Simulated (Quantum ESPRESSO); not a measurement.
Write the native input for Quantum ESPRESSO 7.5 that does the following.

- Task: relaxation of the atoms
- Functional: PBEsol
- Potentials or basis: PseudoDojo 0.4.1 SR PBEsol standard
- Cutoff: 1361 eV
- Density cutoff: 5442 eV
- k mesh: 8 × 8 × 8
- Occupations: gaussian, width 0.01 eV
- Spin: no spin polarisation
- Mixing beta: 0.5
- Most SCF iterations: 120
- SCF threshold: 4e-10 Ry
- Most ionic steps: 40
- Forc conv thr: 0.0001 Ry/bohr
- Etot conv thr: 1e-05 Ry
- Tstress: yes
- Ion dynamics: bfgs

The system is GaP.

```
Ga P
1.0
    -0.01360    2.71985    2.71985
     2.71985   -0.01360    2.71985
     2.70625    2.70625    0.00000
Ga P
1 1
Direct
  0.00000 0.00000 0.00000
  0.25000 0.25000 0.25000
```

The cell was built by a generator and isn't the measured one.

These files were run (other wordings do the same):

pw.in

```
&CONTROL
  calculation = 'relax'
  prefix = 'pwscf'
  outdir = './tmp'
  pseudo_dir = './pseudo'
  tprnfor = .true.
  tstress = .true.
  disk_io = 'low'
  nstep = 40
  forc_conv_thr = 0.0001
  etot_conv_thr = 1d-05
/
&SYSTEM
  ibrav = 0
  nat = 2
  ntyp = 2
  ecutwfc = 100
  nbnd = 15
  occupations = 'smearing'
  smearing = 'gaussian'
  degauss = 0.00073499
/
&ELECTRONS
  conv_thr = 4d-10
  electron_maxstep = 120
  mixing_beta = 0.5
/
&IONS
  ion_dynamics = 'bfgs'
/
ATOMIC_SPECIES
Ga    69.7230 Ga.upf
P     30.9738 P.upf
CELL_PARAMETERS angstrom
  -0.0135992500    2.7198500000    2.7198500000
   2.7198500000   -0.0135992500    2.7198500000
   2.7062507500    2.7062507500    0.0000000000
ATOMIC_POSITIONS crystal
Ga     0.0000000000    0.0000000000    0.0000000000
P      0.2500000000    0.2500000000    0.2500000000
K_POINTS automatic
8 8 8 0 0 0
```

Potentials or basis: PseudoDojo 0.4.1 SR PBEsol standard.

Launch:

```bash
$ OMP_NUM_THREADS=1 pw.x -in pw.in > pw.out
```

It gave:

```json
{"Energy gained by relaxing": "0.1 meV/atom", "Ionic steps": "4", "Pressure after relaxing": "0.0 GPa", "Band gap on the k mesh": "1.44 eV, indirect (least direct gap 1.74 eV)"}
```

Wall time 5.5 min on 1 thread of Intel(R) Xeon(R) Platinum 8375C CPU @ 2.90GHz (Ice Lake), with other jobs on the host, peak memory 0.17 GiB.
